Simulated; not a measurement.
Relaxed sheet of PtSe₂ (a trial structure of the 1T type):

```
Pt Se
1.0
     3.70611    0.00000    0.00000
    -1.85305    3.20958    0.00000
     0.00000    0.00000   32.00000
Pt Se
1 2
Direct
  0.00000 0.00000 0.50000
  0.33333 0.66667 0.54141
  0.66667 0.33333 0.45859
```

All numbers below come from DFT PBE+D3(BJ), scalar-relativistic, plane waves, PAW. Plane waves to 420 eV, a k mesh through Γ of 12×12×1 on the computed 3-atom cell and Gaussian smearing (0.02 eV); no spin polarisation. No periodic images along c.

Atoms relax at each strain; stress is positive in compression. Unstrained: gap 1.38 eV, thickness 2.650 Å.

Under biaxial strain:

| strain (%) | ΔE (meV/cell) | σxx (N/m) | σyy (N/m) | gap | thickness (Å) |
| --- | --- | --- | --- | --- | --- |
| -4 | 114.9 | 4.05 | 4.05 | 1.02 eV | 2.825 |
| -2 | 28.6 | 1.99 | 1.99 | 1.27 eV | 2.734 |
| +2 | 26.6 | -1.75 | -1.75 | 1.36 eV | 2.568 |
| +4 | ? | ? | ? | ? | ? |
| +7 | 308.8 | -5.26 | -5.26 | 0.94 eV | 2.372 |

Q: Fill in the missing row.

A: ΔE (meV/cell): 104.8, σxx (N/m): -3.32, σyy (N/m): -3.32, gap: 1.18 eV, thickness (Å): 2.489.

Spin-orbit coupling is left out, which matters for the bands of heavy elements.

Wall-clock times with 3 atoms in the input, where recorded: PBE+D3(BJ) cell relaxation, 17 s on 2 threads of Arm Neoverse V2; PBE+D3(BJ) relaxation (5 runs), 21 to 27 s each on 2 threads of Intel Xeon Platinum 8488C (Sapphire Rapids). Each time covers all that its run computed. The hosts were shared with other jobs. The program was a development build.
